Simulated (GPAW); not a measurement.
HgS, 2 atoms in the cell. It takes space group Pm-3m (No. 221, cubic). Conventional cell: a = 3.719 Å, b = 3.719 Å, c = 3.719 Å, α = 90.00°, β = 90.00°, γ = 90.00°. Hg (site symmetry m-3m) is surrounded by 8 S at 3.22 Å. Around S (site symmetry m-3m) lie 8 Hg at 3.22 Å. The cell was built by a generator and needn't be a form met in nature.

```yaml
Program: GPAW 26.7.0
Task: single point
Functional: PBE
Potentials_or_basis: GPAW PAW data sets (gpaw-data 1.2.1)
Cutoff: 450 eV
Basis: pw
k_mesh: 6 × 6 × 6
Occupations: fermi-dirac, width 0.05 eV
Spin: no spin polarisation
Maxiter: 120
Convergence: default
```

Potentials or basis: GPAW PAW data sets (gpaw-data 1.2.1), pw.

Launch:

```sh
$ OMP_NUM_THREADS=1 python run.py
```

Hardware: 1 thread of Arm Neoverse V2 (shared host).

Q: How long does it take, and how much memory?

A: It took 6.8 s on 1 thread of Arm Neoverse V2, on a shared host, peak memory 0.14 GiB. Counts: scf iterations 10, plane waves 1141, bands 18, k points 20.
